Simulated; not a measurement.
## What DFT gives for AgPb2

```yaml
crystal:
  lattice:
    - [-0.00107, -0.00080, 5.88263]
    - [3.60570, -3.60576, 2.94115]
    - [3.60603, 3.60502, -2.94246]
  atoms:
    - { symbol: Ag, position: [0.25070, 0.98671, 0.99268] }
    - { symbol: Ag, position: [0.76755, 0.00623, 0.01026] }
    - { symbol: Pb, position: [0.65604, 0.50687, 0.80657] }
    - { symbol: Pb, position: [0.15091, 0.19284, 0.51154] }
    - { symbol: Pb, position: [0.34745, 0.49847, 0.18555] }
    - { symbol: Pb, position: [0.86126, 0.79784, 0.51322] }
```

Method: PBE, no spin polarisation; PAW, plane waves to 420 eV, 4×4×4 (shifted by 0, 0.5, 0.5 steps) mesh, fermi-dirac occupations (width 0.1 eV), atoms fixed.

**Formation energy.** 0.06 eV an atom against the elements' usual phases (free molecules for gases, crystals otherwise, with no correction for O₂ or N₂), so at this geometry it isn't bound against them. Relaxing would lower it.
**Charges.** Bader charges in e: Ag -0.29, Pb +0.14. In the mean Pb gives up most and Ag takes most, against the order of Pauling's electronegativities.
**Electronic structure.** It is a metal, with about 2.7 states/eV a cell as the mean within 0.25 eV of the Fermi level, mostly Pb p (77 %).
**Stress.** The pressure is 3.6 GPa (compression positive), so with the atoms held at these fractions the cell would first expand. The principal stresses 2.8, 3.8, 4.3 GPa differ, so its shape would change too.

Origin: a known structure type with other elements, at an estimated volume, so it need not be a known compound. Caveats: the k mesh is coarse if the cell is a metal.

The run behind this (6 atoms in its input) took 73 s on one thread (processor not recorded). The program was a development build.
